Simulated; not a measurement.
**FeNi2, all-electron reference calculation**

This is generated FeNi2 in the fluorite structure, strained and with atoms displaced.

Method: DFT, PBE, all-electron full-potential LAPW, scalar-relativistic, point nucleus (development build). 3×3×3 Γ-centred k-points (coarse, not zone-converged), Fermi–Dirac occupations at kT = 0.15 eV. For a metal, stress, forces and moments on so few k-points can be far from the converged ones. No spin polarisation. So it leaves out the moments that atoms of Fe and Ni often carry. Atoms are numbered as listed.

```
CELL_PARAMETERS angstrom
-3.04008 0.04693 2.98884
-0.10893 2.94787 2.92684
-3.08214 3.05194 0.00486
ATOMIC_POSITIONS crystal
Fe 0.07096 0.66718 0.53234
Ni 0.30490 0.87686 0.81400
Ni 0.83546 0.39064 0.26894
```

```csv
atom,Fx (eV/Å),Fy (eV/Å),Fz (eV/Å)
Fe1,-0.104,-0.129,-0.191
Ni2,0.022,-0.030,0.114
Ni3,0.082,0.159,0.078
```

Stress xx yy zz yz xz xy in GPa, positive in compression: -23.58 -23.72 -23.50 0.36 0.80 0.72.

```json
{"All-electron free energy E − TS (its zero hangs on the relativistic scheme and nucleus)": "-117396.822 eV", "Pressure": "-23.60 GPa", "Largest force": "0.253 eV/Å"}
```

Task: Now LDA (PW92) at the same geometry. How do the results move?

Result: Against PBE, the pressure drops by 7.56 GPa to -31.16 GPa, and the forces move by 0.100 eV/Å (r.m.s. over the atoms).

Forces in eV/Å:
```
Fe1  -0.072 -0.070 -0.104
Ni2   0.012  0.015  0.058
Ni3   0.060  0.054  0.046
```

Task: Switch to PBE (spin-polarised), all else held. Spin-polarised from the start moments 4, 2, 2 μB (atoms as listed), with no search for lower states.

Result: Compared with PBE without spin, the pressure rises by 3.30 GPa to -20.30 GPa, and the forces move by 0.188 eV/Å (r.m.s. over the atoms). The free energy drops by 399.6 meV an atom. The total moment is 4.14 μB and the absolute moment is 4.73 μB.

```tsv
atom	Fx (eV/Å)	Fy (eV/Å)	Fz (eV/Å)
Fe1	-0.168	-0.273	-0.384
Ni2	0.050	-0.027	0.249
Ni3	0.117	0.299	0.135
```
